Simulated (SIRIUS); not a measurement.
# CuO (P-6m2) in SIRIUS: a series of runs

Runs on CuO. Level: WC. Tasks: equation of state.

All numbers are computed with SIRIUS 7.12.0; they aren't measurements. Logs are shortened: lines on timing, memory, paths and dates and some standing lists are left out, and cuts for length are marked. The log counts tension as positive stress, the text compression.

**1. Starting point**

Symmetry: P-6m2, No. 187, hexagonal system. The conventional cell has a = 2.836 Å, b = 2.836 Å, c = 2.768 Å, α = 90.00°, β = 90.00°, γ = 120.00°. Cu (site symmetry -6m2) is surrounded by 6 O at 2.14 Å. O (site symmetry -6m2) has 6 Cu at 2.14 Å as nearest neighbours.

Measurements of this composition are mostly on another form, of space group No. 15.

**2. Equation of state, WC, 9.06 Å³/atom (volume scaled by 0.94)**

Contents of sirius.json:

```json
{
  "control": {
    "processing_unit": "cpu",
    "std_evp_solver_name": "lapack",
    "gen_evp_solver_name": "lapack",
    "verbosity": 2,
    "print_forces": false,
    "ortho_rf": true,
    "use_second_variation": true,
    "rmt_max": 3.0,
    "num_bands_to_print": 22,
    "save_wf": true
  },
  "parameters": {
    "electronic_structure_method": "full_potential_lapwlo",
    "xc_functionals": ["XC_GGA_X_WC", "XC_GGA_C_PBE"],
    "core_relativity": "dirac",
    "valence_relativity": "iora",
    "num_fv_states": 22,
    "smearing": "fermi_dirac",
    "smearing_width": 0.0018374661,
    "pw_cutoff": 24,
    "gk_cutoff": 4.62,
    "lmax_apw": 12,
    "lmax_rho": 8,
    "lmax_pot": 8,
    "num_mag_dims": 0,
    "auto_rmt": 0,
    "ngridk": [6, 6, 5],
    "shiftk": [0, 0, 0],
    "num_dft_iter": 80,
    "energy_tol": 1e-07,
    "density_tol": 1e-05,
    "use_symmetry": true
  },
  "settings": {"tol_ne": 1e-10},
  "iterative_solver": {"type": "exact"},
  "mixer": {"type": "anderson", "beta": 0.5, "max_history": 8},
  "unit_cell": {
    "lattice_vectors": [[5.2504616986, 0.0, 0.0], [-2.62523084, 4.547033215, 0.0], [0.0, 0.0, 5.1241904805]],
    "atom_types": ["Cu", "O"],
    "atom_files": {"Cu": "Cu.json", "O": "O.json"},
    "atoms": {"Cu": [[0.0, 0.0, 0.0]], "O": [[0.6666666667, 0.3333333333, 0.5]]}
  }
}
```

Contents of Cu.json:

```json
{
  "name": "copper",
  "symbol": "Cu",
  "number": 29,
  "mass": 63.546,
  "rmin": 1e-06,
  "rmt": 2.34,
  "nrmt": 800,
  "rinf": 15.61,
  "core": "1s2s2p",
  "valence": [
    {"basis": [{"enu": 0.05, "dme": 0, "n": 0, "auto": 0}, {"enu": 0.05, "dme": 1, "n": 0, "auto": 0}]},
    {"l": 0, "n": 1, "basis": [{"enu": 0.15, "dme": 0, "n": 0, "auto": 0}]},
    {"l": 1, "n": 2, "basis": [{"enu": 0.15, "dme": 0, "n": 0, "auto": 0}]},
    {"l": 2, "n": 3, "basis": [{"enu": 0.15, "dme": 0, "n": 0, "auto": 0}]},
    {"l": 3, "n": 4, "basis": [{"enu": 0.15, "dme": 0, "n": 0, "auto": 0}]}
  ],
  "lo": [
    {"l": 0, "basis": [{"enu": 0.15, "dme": 0, "n": 0, "auto": 0}, {"enu": 0.15, "dme": 1, "n": 0, "auto": 0}]},
    {
      "l": 0,
      "basis": [{"enu": -3.8559, "dme": 0, "n": 3, "auto": 1}, {"enu": -3.8559, "dme": 1, "n": 3, "auto": 1}]
    },
    {
      "l": 0,
      "basis": [{"enu": -3.8559, "dme": 1, "n": 3, "auto": 1}, {"enu": 0.15, "dme": 0, "n": 0, "auto": 0}]
    },
    {"l": 0, "basis": [{"enu": 0.15, "dme": 0, "n": 0, "auto": 0}, {"enu": 3.0721, "dme": 0, "n": 0, "auto": 0}]},
    {"l": 1, "basis": [{"enu": 0.15, "dme": 0, "n": 0, "auto": 0}, {"enu": 0.15, "dme": 1, "n": 0, "auto": 0}]},
    {
      "l": 1,
      "basis": [{"enu": -2.3153, "dme": 0, "n": 3, "auto": 1}, {"enu": -2.3153, "dme": 1, "n": 3, "auto": 1}]
    },
    {
      "l": 1,
      "basis": [{"enu": -2.3153, "dme": 1, "n": 3, "auto": 1}, {"enu": 0.15, "dme": 0, "n": 0, "auto": 0}]
    },
    {"l": 1, "basis": [{"enu": 0.15, "dme": 0, "n": 0, "auto": 0}, {"enu": 3.5104, "dme": 0, "n": 0, "auto": 0}]},
    {"l": 2, "basis": [{"enu": 0.15, "dme": 0, "n": 0, "auto": 0}, {"enu": 0.15, "dme": 1, "n": 0, "auto": 0}]},
    {"l": 2, "basis": [{"enu": 0.15, "dme": 1, "n": 0, "auto": 0}, {"enu": 0.15, "dme": 2, "n": 0, "auto": 0}]},
    {"l": 2, "basis": [{"enu": 0.15, "dme": 0, "n": 0, "auto": 0}, {"enu": 2.999, "dme": 0, "n": 0, "auto": 0}]},
    {"l": 3, "basis": [{"enu": 0.15, "dme": 0, "n": 0, "auto": 0}, {"enu": 0.15, "dme": 1, "n": 0, "auto": 0}]},
    {"l": 3, "basis": [{"enu": 0.15, "dme": 0, "n": 0, "auto": 0}, {"enu": 3.3277, "dme": 0, "n": 0, "auto": 0}]}
  ],
  "free_atom": [... radial grid and density of the free atom, the start of the SCF ...]
}
```

Contents of O.json:

```json
{
  "name": "oxygen",
  "symbol": "O",
  "number": 8,
  "mass": 15.9994,
  "rmin": 1e-06,
  "rmt": 1.56,
  "nrmt": 800,
  "rinf": 11.55,
  "core": "1s",
  "valence": [
    {"basis": [{"enu": 0.05, "dme": 0, "n": 0, "auto": 0}, {"enu": 0.05, "dme": 1, "n": 0, "auto": 0}]},
    {"l": 0, "n": 1, "basis": [{"enu": -0.0671, "dme": 0, "n": 0, "auto": 0}]},
    {"l": 1, "n": 2, "basis": [{"enu": 0.15, "dme": 0, "n": 0, "auto": 0}]},
    {"l": 2, "n": 3, "basis": [{"enu": 0.15, "dme": 0, "n": 0, "auto": 0}]},
    {"l": 3, "n": 4, "basis": [{"enu": 0.15, "dme": 0, "n": 0, "auto": 0}]}
  ],
  "lo": [
    {
      "l": 0,
      "basis": [{"enu": -0.0671, "dme": 0, "n": 0, "auto": 0}, {"enu": -0.0671, "dme": 1, "n": 0, "auto": 0}]
    },
    {
      "l": 0,
      "basis": [{"enu": -0.0671, "dme": 1, "n": 0, "auto": 0}, {"enu": -0.0671, "dme": 2, "n": 0, "auto": 0}]
    },
    {
      "l": 0,
      "basis": [{"enu": -0.0671, "dme": 0, "n": 0, "auto": 0}, {"enu": 4.8638, "dme": 0, "n": 0, "auto": 0}]
    },
    {"l": 1, "basis": [{"enu": 0.15, "dme": 0, "n": 0, "auto": 0}, {"enu": 0.15, "dme": 1, "n": 0, "auto": 0}]},
    {"l": 1, "basis": [{"enu": 0.15, "dme": 1, "n": 0, "auto": 0}, {"enu": 0.15, "dme": 2, "n": 0, "auto": 0}]},
    {"l": 1, "basis": [{"enu": 0.15, "dme": 0, "n": 0, "auto": 0}, {"enu": 5.8206, "dme": 0, "n": 0, "auto": 0}]},
    {"l": 2, "basis": [{"enu": 0.15, "dme": 0, "n": 0, "auto": 0}, {"enu": 0.15, "dme": 1, "n": 0, "auto": 0}]},
    {"l": 2, "basis": [{"enu": 0.15, "dme": 1, "n": 0, "auto": 0}, {"enu": 0.15, "dme": 2, "n": 0, "auto": 0}]},
    {"l": 2, "basis": [{"enu": 0.15, "dme": 0, "n": 0, "auto": 0}, {"enu": 6.5603, "dme": 0, "n": 0, "auto": 0}]},
    {"l": 3, "basis": [{"enu": 0.15, "dme": 0, "n": 0, "auto": 0}, {"enu": 0.15, "dme": 1, "n": 0, "auto": 0}]}
  ],
  "free_atom": [... radial grid and density of the free atom, the start of the SCF ...]
}
```

Contents of sirius_start.json:

```json
{
  "control": {
    "processing_unit": "cpu",
    "std_evp_solver_name": "lapack",
    "gen_evp_solver_name": "lapack",
    "verbosity": 1,
    "print_forces": false,
    "ortho_rf": true,
    "use_second_variation": true,
    "rmt_max": 3.0,
    "num_bands_to_print": 22,
    "save_wf": false
  },
  "parameters": {
    "electronic_structure_method": "full_potential_lapwlo",
    "xc_functionals": ["XC_LDA_X", "XC_LDA_C_PW"],
    "core_relativity": "dirac",
    "valence_relativity": "iora",
    "num_fv_states": 22,
    "smearing": "fermi_dirac",
    "smearing_width": 0.0055123983,
    "pw_cutoff": 24,
    "gk_cutoff": 3.69,
    "lmax_apw": 12,
    "lmax_rho": 8,
    "lmax_pot": 8,
    "num_mag_dims": 0,
    "auto_rmt": 0,
    "ngridk": [2, 2, 2],
    "shiftk": [0, 0, 0],
    "num_dft_iter": 30,
    "energy_tol": 0.01,
    "density_tol": 0.05,
    "use_symmetry": true
  },
  "settings": {"tol_ne": 1e-10},
  "iterative_solver": {"type": "exact"},
  "mixer": {"type": "anderson", "beta": 0.5, "max_history": 8},
  "unit_cell": {
    "lattice_vectors": [[5.2504616986, 0.0, 0.0], [-2.62523084, 4.547033215, 0.0], [0.0, 0.0, 5.1241904805]],
    "atom_types": ["Cu", "O"],
    "atom_files": {"Cu": "Cu.json", "O": "O.json"},
    "atoms": {"Cu": [[0.0, 0.0, 0.0]], "O": [[0.6666666667, 0.3333333333, 0.5]]}
  }
}
```

Potentials or basis: all-electron FP-LAPW, apw+lo standard.

On the command line:

```bash
OMP_NUM_THREADS=2 sirius.scf --input=sirius_start.json --output=start.json
OMP_NUM_THREADS=2 sirius.scf --input=sirius.json --output=output.json --task=1
```

Log:

```text
[info] SIRIUS version : 7.12.0
[info] number of MPI ranks           : 1
[info] MPI grid                      : 1 1
[info] maximum number of OMP threads : 2
[fft] FFT context for density and potential
[fft] =====================================
[fft]   plane wave cutoff                     : 24
[fft]   grid size                             : 45 45 45   total : 91125
[fft]   grid limits                           : -22 22   -22 22   -22 22
[fft]   number of G-vectors within the cutoff : 28449
[fft]   number of G-shells                    : 1457
[fft] FFT context for coarse grid
[fft] =====================================
[fft]   plane wave cutoff                     : 9.24
[fft]   grid size                             : 18 18 18   total : 5832
[fft]   grid limits                           : -8 9   -8 9   -8 9
[fft]   number of G-vectors within the cutoff : 1653
[fft]   number of G-shells                    : 113
[unit cell] lattice vectors
[unit cell]   a1 :       5.2504616986      0.0000000000      0.0000000000
[unit cell]   a2 :      -2.6252308400      4.5470332150      0.0000000000
[unit cell]   a3 :       0.0000000000      0.0000000000      5.1241904805
[unit cell] reciprocal lattice vectors
[unit cell]   b1 :       1.1966919612      0.6909104231     -0.0000000000
[unit cell]   b2 :       0.0000000000      1.3818208511      0.0000000000
[unit cell]   b3 :       0.0000000000     -0.0000000000      1.2261810585
[unit cell] unit cell volume :       122.33504517 [a.u.^3]
[unit cell] 1/sqrt(omega)    :         0.09041168
[unit cell] MT volume        :        69.57295692 (56.87%)
[unit cell] IT volume        :        52.76208824 (43.13%)
[unit cell] number of atom types : 2
[unit cell] type id : 0 symbol : Cu mt_radius :   2.340000 num_atoms : 1
[unit cell] type id : 1 symbol :  O mt_radius :   1.560000 num_atoms : 1
[unit cell] total number of atoms : 2
[unit cell] number of symmetry classes : 2
[unit cell] atom id  type id  class id             position                      vector_field
[unit cell] ------------------------------------------------------------------------------------------
[unit cell]      0        0        0      0.00000   0.00000   0.00000      0.00000   0.00000   0.00000
[unit cell]      1        1        1      0.66667   0.33333   0.50000      0.00000   0.00000   0.00000
[... 325 lines left out ...]
[diagonalize] ik:    4   -3.885235   -2.329509   -2.321849   -2.321419   -0.472878    0.001037    0.078958    0.083118    0.118185    0.156119    0.173352    0.194715    0.216065    0.393392    0.660248    0.779505    0.892583    0.897787    1.127717    1.181429    1.233780    1.422400
[diagonalize] ...
[diagonalize] ik:   16   -3.885156   -2.330450   -2.321952   -2.321320   -0.440951   -0.022496    0.024822    0.065995    0.134461    0.164921    0.171118    0.191689    0.237302    0.456552    0.626514    0.717263    0.812362    0.818446    1.099942    1.190863    1.436091    1.486241
[diagonalize] ik:   17   -3.885131   -2.330411   -2.322234   -2.321393   -0.431392   -0.014850    0.005837    0.057495    0.146432    0.169645    0.174315    0.193346    0.241278    0.428616    0.608230    0.707156    0.776370    0.803556    1.095478    1.260500    1.445719    1.555832
[diagonalize] ik:   18   -3.885168   -2.330469   -2.321758   -2.321336   -0.445482   -0.029579    0.038478    0.069981    0.131068    0.162559    0.173982    0.185265    0.235220    0.467216    0.640656    0.706208    0.827184    0.839564    1.134029    1.211608    1.276752    1.445350
[diagonalize] ik:   19   -3.885131   -2.330411   -2.322092   -2.321535   -0.431526   -0.009084    0.005297    0.054118    0.139585    0.169785    0.177639    0.191665    0.239540    0.446919    0.592524    0.694016    0.782121    0.800397    1.186015    1.224454    1.432963    1.500267
[diagonalize] ik:   20   -3.885118   -2.330391   -2.321918   -2.321888   -0.426620   -0.003025   -0.000294    0.044343    0.143123    0.168243    0.171490    0.211629    0.235685    0.464168    0.519507    0.712217    0.773657    0.800496    1.179139    1.389402    1.424360    1.443623
[generate_core_charge_density] atom class : 0
[generate_core_charge_density]   n,l,k : 1 0 1  energy :        -324.80929537
[generate_core_charge_density]   n,l,k : 2 0 1  energy :         -38.70534063
[generate_core_charge_density]   n,l,k : 2 1 1  energy :         -33.88382375
[generate_core_charge_density]   n,l,k : 2 1 2  energy :         -33.13035764
[generate_core_charge_density] atom class : 1
[generate_core_charge_density]   n,l,k : 1 0 1  energy :         -18.37233768
[find] Total energy                   :   -1729.68971903 (Ha),   -3459.37943806 (Ry)
[find] iteration : 1, RMS (target) : 9.2180e-02 (1.0000e-05) , energy difference (target) : 6.7804e-04 (1.0000e-07)
[find] Total energy                   :   -1729.68829223 (Ha),   -3459.37658447 (Ry)
[find] iteration : 2, RMS (target) : 1.1165e-01 (1.0000e-05) , energy difference (target) : 1.4268e-03 (1.0000e-07)
[find] Total energy                   :   -1729.69061703 (Ha),   -3459.38123407 (Ry)
[... 20 lines left out ...]
[find] valence_eval_sum               :     -20.70645999
[find] core_eval_sum                  :    -963.91000423
[find] kinetic energy                 :    1757.57065162
[find] enuc                           :   -2089.90388808
[find] <rho|V^{XC}>                   :     -98.65202117
[find] <rho|E^{XC}>                   :     -75.58985788
[find] <mag|B^{XC}>                   :       0.00000000
[find] <rho|V^{H}>                    :   -2643.53509465
[find] smearing (-TS)                 :      -0.00051944
[find] SCF correction                 :       0.00000119
[find] Total energy                   :   -1729.69064048 (Ha),   -3459.38128096 (Ry)
[find] Free energy (E-TS)             :   -1729.69115992 (Ha),   -3459.38231984 (Ry)
[find] band gap (eV)                  :       0.00000000
[find] Efermi                         :       0.23379896
[find] iteration : 8, RMS (target) : 9.1587e-07 (1.0000e-05) , energy difference (target) : -1.6363e-08 (1.0000e-07)
[find] converged after 9 SCF iterations!
[find] Charges and magnetic moments
[find] --------------------------------------------------------------------------------
[find] atom      charge    core leakage
[find] --------------------------------------------------------------------------------
[find]    0   28.106357    6.975737e-15
[find]    1    6.950110    1.856647e-07
[find] total core leakage    : 1.85664705e-07
[find] interstitial charge   : 1.943531
[find] total charge          : 36.999999
[find] Energy
[find] --------------------------------------------------------------------------------
[find] valence_eval_sum               :     -20.70645999
[find] core_eval_sum                  :    -963.91000423
[find] kinetic energy                 :    1757.57065162
[find] enuc                           :   -2089.90388808
[find] <rho|V^{XC}>                   :     -98.65202117
[find] <rho|E^{XC}>                   :     -75.58985788
[find] <mag|B^{XC}>                   :       0.00000000
[find] <rho|V^{H}>                    :   -2643.53509465
[find] smearing (-TS)                 :      -0.00051944
[find] SCF correction                 :       0.00000119
[find] Total energy                   :   -1729.69064048 (Ha),   -3459.38128096 (Ry)
[find] Free energy (E-TS)             :   -1729.69115992 (Ha),   -3459.38231984 (Ry)
[find] band gap (eV)                  :       0.00000000
[find] Efermi                         :       0.23379896
```

Wall time 28 s (2 threads of Arm Neoverse V2, shared host); peak memory 0.44 GiB.

Results:

```yaml
Free_energy: -47067.2942 eV
Band_gap_on_the_k_mesh: none (metal or under the smearing width)
All_electrons_inside_the_program's_atomic_spheres: Cu 28.11; O 6.95 (radii Cu 2.34, O 1.56 bohr)
```

Caveat: the k mesh is coarse (spacing up to 0.46 Å⁻¹), so the values aren't converged; an odd number of electrons without spin polarisation forces a metal; a magnetic or distorted state may lie lower; the run has no spin polarisation; semilocal functionals often make such compounds metallic where correlation or magnetic order opens a gap, which also shifts bond lengths.

(Continued in part 2 of 4.)
